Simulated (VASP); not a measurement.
Runs of VASP 6.6.1 on BeI2. It takes space group R3m (No. 160, trigonal). The conventional cell has a = 3.785 Å, b = 3.785 Å, c = 21.010 Å, α = 90.00°, β = 90.00°, γ = 120.00°. Be (site symmetry 3m) is surrounded by 6 I at 2.77 Å. I (site symmetry 3m) is surrounded by 3 Be at 2.77 Å. I (site symmetry 3m) has 3 Be at 2.77 Å as nearest neighbours. The cell was built by a generator and needn't be a form met in nature.

| level | cell | smearing | gap on the mesh (eV) | pressure (GPa) | largest force (eV/Å) |
| --- | --- | --- | --- | --- | --- |
| r2SCAN | as given | gaussian 0.01 eV | 1.70 | 0.7 | 0.04 |
| PBE | as given | fermi-dirac 0.02 eV | (c) | 0.7 | (b) |
| r2SCAN | epitaxial_xy strain -1.0% | gaussian 0.01 eV | 1.60 | 1.6 | 0.04 |
| PBE | epitaxial_xy strain -5.0% | fermi-dirac 0.02 eV | 0.78 | (a) | 0.07 |

Alike in all rows: task single point; potentials or basis VASP PAW PBE potentials, release 64 (Be, I); no spin polarisation; k mesh 8 × 8 × 8; cutoff (eV) 520.

Task: Fill in the values left out.

Result: (a) 5.6; (b) 0.09; (c) 1.37.

Caveats: spin-orbit coupling is left out, which moves the levels of the heavy elements; the PAW data sets were made with another functional, which shifts forces and pressure a little (some runs).

A k mesh can miss the band edges, and the runs leave out spin-orbit coupling on I.

Wall times with 3 atoms in the input: PBE single point (2 runs), 3.6 to 4.9 min each; r2SCAN single point (2 runs), 14 to 15 min each. They ran on one MPI rank of Intel Xeon Platinum 8259CL (Skylake/Cascade Lake). Launch command: `mpirun -np 1 vasp_std > vasp.out`. Each time covers all that its run computed. The hosts were shared with other jobs.
